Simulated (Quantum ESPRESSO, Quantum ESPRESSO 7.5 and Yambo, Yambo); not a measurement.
# Sb (buckled honeycomb monolayer): Bethe-Salpeter spectra with Yambo

How far does the k mesh set the exciton binding of Sb (buckled honeycomb monolayer)?

Calculated with Quantum ESPRESSO 7.5 and Yambo 5.3.0; PBE and many-body steps on it, plane waves.

## 1. Starting point

The cell holds 2 atoms: 2 Sb. Cell: a = 4.136 Å, b = 4.136 Å, c = 14.000 Å, α = 90.0°, β = 90.0°, γ = 120.0°. Vacuum lies along c.

The structure was relaxed with PBE. The runs that relaxed it are not among those shown. Spin-orbit coupling is left out unless a step names it.

## 2. Empty states on the mesh, 6×6×1 mesh, 120 bands

This step: Quantum ESPRESSO 7.5; DFT, PBE, plane waves, norm-conserving pseudopotentials.

The sums over transitions need many empty states on a uniform mesh; this step solves for them.

pw.in

```
&control
  calculation = 'nscf'
  prefix = 'x'
  outdir = 'o'
  pseudo_dir = 'pseudo'
/
&system
  ibrav = 0
  nat = 2
  ntyp = 1
  ecutwfc = 88.0
  nbnd = 120
  force_symmorphic = .true.
/
&electrons
  conv_thr = 1e-9
  electron_maxstep = 80
  diago_full_acc = .true.
  diago_thr_init = 5e-6
/
ATOMIC_SPECIES
  Sb 121.76 Sb.upf
CELL_PARAMETERS angstrom
  4.1361780822 -0.0000000001 0.0000000000
  -2.0680890411 3.5820352938 0.0000000000
  0.0000000000 0.0000000000 14.0000000000
ATOMIC_POSITIONS crystal
  Sb 0.3333333333 0.6666666667 0.4417690704
  Sb 0.6666666667 0.3333333333 0.5582309296
K_POINTS automatic
  6 6 1 0 0 0
```

Command:

```sh
> OMP_NUM_THREADS=1 mpirun -n 8 pw.x -nk 4 -in pw.in > pw.out
```

The log of the run:

```text
Program PWSCF v.7.5 starts

     This program is part of the open-source Quantum ESPRESSO suite
     for quantum simulation of materials; please cite
         "P. Giannozzi et al., J. Phys.:Condens. Matter 21 395502 (2009);
         "P. Giannozzi et al., J. Phys.:Condens. Matter 29 465901 (2017);
         "P. Giannozzi et al., J. Chem. Phys. 152 154105 (2020);
     in publications or presentations arising from this work. More details at

     Atomic positions and unit cell read from directory:
     o/x.save/

     Message from routine setup:
[...]
-143.8393-143.8389 -96.8109 -96.8100 -96.8075 -96.8065 -96.7637 -96.7616
[...]
[... 3 further rows ...]
    31.2304  31.6224  31.6793  31.8460  32.3269  32.6627  32.7705  32.8115
    33.3553  33.6749  33.9115  34.2591  34.3915  34.8215  35.1940  35.4289

          k =-0.0000-0.5774 0.0000 ( 19516 PWs)   bands (ev):

     [... further k-points ...]

     highest occupied, lowest unoccupied level (ev):    -0.1418    1.1990

     XML data file, pseudopotentials, collected wavefunctions

=------------------------------------------------------------------------------=
   JOB DONE.
=------------------------------------------------------------------------------=
```

Run time: 12 s. Hardware: 8 MPI ranks of Intel Xeon 6975P-C (Granite Rapids), shared host; peak memory 1.3 GiB; 95 s of CPU time.

This step gave:

- gap: 1.341 eV
- k of the valence top: 0, 0, 0
- k of the conduction bottom: 0, 0.3333, 0
- least direct gap: 1.566 eV
- k points computed: 7
- lowest point of the top converged band, above the valence top: 34.24 eV

On this mesh the gap is 1.341 eV.

The density comes from a self-consistent run that is not shown.

## 3. Conversion and set-up

This step: Yambo 5.3.0; conversion and set-up on PBE, plane waves, norm-conserving pseudopotentials.

The states are converted to the many-body program's format and the q mesh is built.

Command:

```sh
> (cd o/x.save; p2y > p2y.log; mv SAVE ../..); yambo > setup.log
```

The log of the run:

```text
 Yambo, version 5.3.0

 [02] CORE Variables Setup
 =========================

  [02.01] Unit cells
  ==================

  Cell kind             :  HCP
  Atoms in the cell     :  Sb
  number of Sb atoms    :  2

  List of atomic masses
  Mass of Sb    :  121.7600

  List of atomic coordinates    : [cc]
  Sb1       : -0.39081E-09   4.5127       11.688      order 1
  Sb2       :   3.90812   2.25636  14.76865  order 2

  Alat factors          :   7.81624   6.76907  26.45617 [a.u.]
  Direct lattice volume :   1399.76    [a.u.]
  Direct lattice vectors:  A[ 1 ]  A[ 2 ]  A[ 3 ]
[...]
BZ  Q-points                                      :   36

 K/Q-points units:
 rlu = crystal or reduced units; cc = cartesian coordinates; iku = interal k-units

 Q [1]          [rlu]:  0.000000  0.000000  0.000000
 Q [2]          [rlu]:  0.51194E-17  0.16667       0.0000
 Q [3]          [rlu]:  0.10239E-16  0.33333       0.0000
 Q [4]          [rlu]: -0.15358E-16 -0.50000       0.0000
 Q [5]          [rlu]:  0.166667  0.166667  0.000000
 Q [6]          [rlu]:  0.166667  0.333333  0.000000
 Q [7]          [rlu]:  0.333333  0.333333  0.000000

  [03.01] X indexes
  =================

   [03.01.01] Sigma indexes
   ========================

 [06] Game Over & Game summary
```

## 4. Screening and self-energy, 6×6×1 mesh, 120 bands, screening to 108.8 eV

Now the one-shot GW correction: screening in the RPA, then the self-energy of the levels asked for.

This step: G0W0 on PBE, plane waves, norm-conserving pseudopotentials.

gw1.in

```
HF_and_locXC
gw0
dyson
ppa
em1d
rim_cut
rim_w
RandQpts= 3000000
RandGvec= 100 RL
CUTGeo= "slab z"
RandGvecW= 9 RL
EXXRLvcs= 88 Ry
VXCRLvcs= 352 Ry
Chimod= "HARTREE"
% BndsRnXp
 1 | 120 |
%
NGsBlkXp= 8 Ry
% LongDrXp
 1 | 1 | 0 |
%
% GbndRnge
 1 | 120 |
%
DysSolver= "n"
ExtendOut
PPAPntXp= 27.21138 eV
% QPkrange
 1 | 1 | 22 | 25 |
 3 | 3 | 22 | 25 |
%
```

Command:

```sh
> OMP_NUM_THREADS=2 mpirun -n 4 yambo -F gw1.in -J gw1 -C gw1 > gw1.log
```

The log of the run:

```text
 Yambo, version 5.3.0

 [02] CORE Variables Setup
 =========================

  [... cell, symmetries and grids as in the set-up ...]

  [02.05] Energies & Occupations
  ==============================

  [X] === General ===
  [X] Electronic Temperature                        :  0.000000  0.000000 [eV K]
  [X] Bosonic    Temperature                        :  0.000000  0.000000 [eV K]
  [X] Finite Temperature mode                       : no
  [X] El. density                                   :  0.22177E+24 [cm-3]
[...]
QP @ state[ 1 ] b range                          :  22  25
  QP @ state[ 2 ] K range                          :  3  3
  QP @ state[ 2 ] b range                          :  22  25
  GF energies kind                                 : Perdew, Burke & Ernzerhof(X)+Perdew, Burke & Ernzerhof(C)
  GF WF`s kind                                     : Perdew, Burke & Ernzerhof(X)+Perdew, Burke & Ernzerhof(C)
  Xs energies kind                                 : Perdew, Burke & Ernzerhof(X)+Perdew, Burke & Ernzerhof(C)
  Xs WF`s kind                                     : Perdew, Burke & Ernzerhof(X)+Perdew, Burke & Ernzerhof(C)

 [14] Game Over & Game summary
```

Numbers from this step:

* G0W0 gap on the points computed: 2.130 eV
* starting gap on the mesh: 1.341 eV
* k of the valence top: 0, 0, 0
* k of the conduction bottom: 0, 0.3333, 0
* least direct G0W0 gap on the computed points: 2.599 eV

The gap on the mesh goes from 1.34 eV to 2.13 eV, a correction of +0.79 eV.

The gap opens by 0.789 eV; the next steps shift the empty bands rigidly by 1.032 eV, the correction at the start's least direct gap. The exciton steps add spin-orbit coupling, which this shift does not hold.

## 5. Empty states on the mesh, 6×6×1 mesh, 94 bands

This step: Quantum ESPRESSO 7.5; DFT, PBE with spin-orbit coupling, plane waves, norm-conserving pseudopotentials.

Edit pw.in of step 2 so:

```diff
@@ -11,4 +11,6 @@
   ecutwfc = 88.0
-  nbnd = 120
+  nbnd = 94
   force_symmorphic = .true.
+  noncolin = .true.
+  lspinorb = .true.
 /
```

Command:

```sh
> OMP_NUM_THREADS=1 mpirun -n 8 pw.x -nk 4 -in pw.in > pw.out
```

The log of the run:

```text
[banner, memory and clock lines left out]
Program PWSCF v.7.5 starts

     Atomic positions and unit cell read from directory:
     o/x.save/

     Message from routine setup:
     using ibrav=0 with symmetry is DISCOURAGED, use correct ibrav instead

     bravais-lattice index     =            0
     lattice parameter (alat)  =       7.8162  a.u.
     unit-cell volume          =    1399.7605 (a.u.)^3
     number of atoms/cell      =            2
     number of atomic types    =            1
     number of electrons       =        46.00
[...]
13.9863  13.9863  14.4954  14.4954  14.7326  14.7327

          k = 0.0000 0.3849 0.0000 ( 19518 PWs)   bands (ev):

  -143.6891-143.6891-143.6887-143.6887-102.6420-102.6420-102.6404-102.6404
[...]
10.6011  10.6011  10.6498  10.6498  12.1509  12.1509  12.5492  12.5492
    12.8771  12.8771  12.9374  12.9374  13.4289  13.4289  13.6272  13.6272
    13.7396  13.7396  13.7969  13.7969  14.1217  14.1217

          k =-0.0000-0.5774 0.0000 ( 19516 PWs)   bands (ev):

     [... further k-points ...]

     highest occupied, lowest unoccupied level (ev):     0.1295    1.1981

     XML data file, pseudopotentials, collected wavefunctions
```

It took 14 s on 8 MPI ranks; peak memory 1.9 GiB; 1.9 min of CPU time.

Numbers from this step:

- gap: 1.069 eV
- k of the valence top: 0, 0, 0
- k of the conduction bottom: 0, 0.3333, 0
- least direct gap: 1.239 eV
- k points computed: 7
- lowest point of the top converged band, above the valence top: 13.99 eV

On this mesh the gap is 1.069 eV.

The density comes from a self-consistent run that is not shown, made with spin-orbit coupling and fully relativistic files.

## 6. Conversion and set-up

This step: Yambo 5.3.0; conversion and set-up on PBE with spin-orbit coupling, plane waves, norm-conserving pseudopotentials.

Command:

```sh
> (cd o/x.save; p2y > p2y.log; mv SAVE ../..); yambo > setup.log
```

The log of the run:

```text
 Yambo, version 5.3.0

 [02] CORE Variables Setup
 =========================

  [02.01] Unit cells
  ==================

  Cell kind             :  HCP
  Atoms in the cell     :  Sb
  number of Sb atoms    :  2

  List of atomic masses
  Mass of Sb    :  121.7600

  List of atomic coordinates    : [cc]
  Sb1       : -0.39081E-09   4.5127       11.688      order 1
  Sb2       :   3.90812   2.25636  14.76865  order 2

  Alat factors          :   7.81624   6.76907  26.45617 [a.u.]
  Direct lattice volume :   1399.76    [a.u.]
  Direct lattice vectors:  A[ 1 ]  A[ 2 ]  A[ 3 ]
[...]
BZ  Q-points                                      :   36

 K/Q-points units:
 rlu = crystal or reduced units; cc = cartesian coordinates; iku = interal k-units

 Q [1]          [rlu]:  0.000000  0.000000  0.000000
 Q [2]          [rlu]:  0.51194E-17  0.16667       0.0000
 Q [3]          [rlu]:  0.10239E-16  0.33333       0.0000
 Q [4]          [rlu]: -0.15358E-16 -0.50000       0.0000
 Q [5]          [rlu]:  0.166667  0.166667  0.000000
 Q [6]          [rlu]:  0.166667  0.333333  0.000000
 Q [7]          [rlu]:  0.333333  0.333333  0.000000

  [03.01] X indexes
  =================

   [03.01.01] Sigma indexes
   ========================

 [06] Game Over & Game summary
```

(Continued in part 2 of 4.)

[Paths, hosts, dates, memory and timing lines, banners, echoed tables and standing remarks are left out of the program output.]

[Logs are printed without paths, hosts, clocks, repeated set-up lines and the standing remarks that a program may print on its own settings, such as how far it seeks lower states.]

[Runs of the session that timed out or met a known fault of the program may be left out.]

[Hosts, paths, dates, database ids (printed as entryN), source tags and the programs' standing remarks are cut or masked in the printed files.]
